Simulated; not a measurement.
Computed with an electronic-structure code, DFT PBE, scalar-relativistic, plane waves, PAW. Settings: cutoff 420 eV, Γ-centred meshes spaced at most about 0.3 Å⁻¹, and about 0.25 Å⁻¹ or finer for metals (2π included), Gaussian smearing. Spin is collinear.

Temperature and zero-point effects are left out.

Two relaxed structures of Cs₄Al₃Os:

A. (parallel moments up to 0.7 μB)

```
Cs Al Os
1.0
     4.64370    0.00000    0.00000
     0.00000    6.07883    0.00000
     0.00000    0.00000   12.65347
Cs Al Os
4 3 1
Direct
  0.50000 0.50000 0.82974
  0.50000 0.00000 0.36734
  0.00000 0.00000 0.64675
  0.00000 0.50000 0.15768
  0.50000 0.00000 0.03748
  0.00000 0.00000 0.96147
  0.00000 0.50000 0.47328
  0.50000 0.50000 0.52625
```

B. (parallel moments up to 0.8 μB)

```
Cs Al Os
1.0
     6.69990    0.00000    0.00000
    -3.34995    5.80229    0.00000
     0.00000    0.00000    9.79336
Cs Al Os
4 3 1
Direct
  0.33333 0.66667 0.00000
  0.66667 0.33333 0.00000
  0.33333 0.66667 0.50000
  0.66667 0.33333 0.50000
  0.00000 0.00000 0.75560
  0.00000 0.00000 0.24440
  0.00000 0.00000 0.50000
  0.00000 0.00000 0.00000
```

Question: Which would you expect to be lower, and how large is the difference?

Answer: A is lower, by 85 meV/atom. A has space group Pmm2 (No. 25), 44.6 Å³/atom and no gap on its mesh; B has space group P6/mmm (No. 191), 47.6 Å³/atom and no gap. Counting all near atoms (those within 1.25 times the shortest distance at each site; a plus sign parts nearer from farther groups; a slash parts the counts of unlike sites), A has Cs 2+7/15/7+8, Al 2, Os 2 and B has Cs 6+6, Al 2, Os 2. The denser one is the lower, and pressure would at first widen the difference. Even the lower one lies +0.54 eV/atom against the reference forms of the elements (uncorrected), so neither is stable at this level. Both come from invented guesses.

These runs have no spin–orbit coupling, which can matter for Os. The magnetic state reached may not be the lowest. Cells relaxed within their symmetry can be saddle points. Some structure types and database cells were kept out of the candidates from the start, so a known form may be missing.
